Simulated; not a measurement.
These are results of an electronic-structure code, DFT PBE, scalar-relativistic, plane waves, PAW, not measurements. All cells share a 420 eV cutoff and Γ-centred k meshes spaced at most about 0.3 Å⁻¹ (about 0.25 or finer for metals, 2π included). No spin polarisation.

Temperature and zero-point effects are left out.

Compare these two cells of LaSc3F2, each relaxed at this level.

1.

```yaml
crystal:
  lattice:
    - [3.37202, 0.00000, 0.00000]
    - [-1.68601, 2.92025, 0.00000]
    - [0.00000, 0.00000, 11.74657]
  atoms:
    - { symbol: La, position: [0.00000, 0.00000, 0.00000] }
    - { symbol: Sc, position: [0.66667, 0.33333, 0.28581] }
    - { symbol: Sc, position: [0.33333, 0.66667, 0.71419] }
    - { symbol: Sc, position: [0.00000, 0.00000, 0.50000] }
    - { symbol: F, position: [0.33333, 0.66667, 0.15804] }
    - { symbol: F, position: [0.66667, 0.33333, 0.84196] }
```

2.

```yaml
crystal:
  lattice:
    - [3.55978, 2.05524, 3.02155]
    - [-3.55978, 2.05524, 3.02155]
    - [0.00000, -4.11048, 3.02155]
  atoms:
    - { symbol: La, position: [0.50000, 0.50000, 0.50000] }
    - { symbol: Sc, position: [0.00000, 0.00000, 0.50000] }
    - { symbol: Sc, position: [0.50000, 0.00000, 0.00000] }
    - { symbol: Sc, position: [0.00000, 0.50000, 0.00000] }
    - { symbol: F, position: [0.22695, 0.22695, 0.22695] }
    - { symbol: F, position: [0.77305, 0.77305, 0.77305] }
```

Task: Which is lower in energy, and by how much?

Result: Cell 2 is lower, by 95 meV/atom. Cell 1 has space group P-3m1 (No. 164), 19.3 Å³/atom and no gap on its mesh; cell 2 has space group R-3m (No. 166), 22.1 Å³/atom and no gap. Counting F atoms around La and Sc (those within 1.25 times the shortest such distance or 1.15 times the sum of covalent radii; the shortest distance is added where it is long for a bond; a slash parts the counts of unlike sites), cell 1 has La 6, Sc 3/6 from 4.5 Å and cell 2 has La 2, Sc 2. The lower one is the more open, so pressure narrows the difference. Both come from invented guesses. The lowest form computed isn't among them: it has space group P4mm (No. 99), 21.5 Å³/atom and lies 11 meV/atom below the best shown.

Cells relaxed within their symmetry can be saddle points. Some types were kept out of the candidates beforehand, so the set may lack a known form.
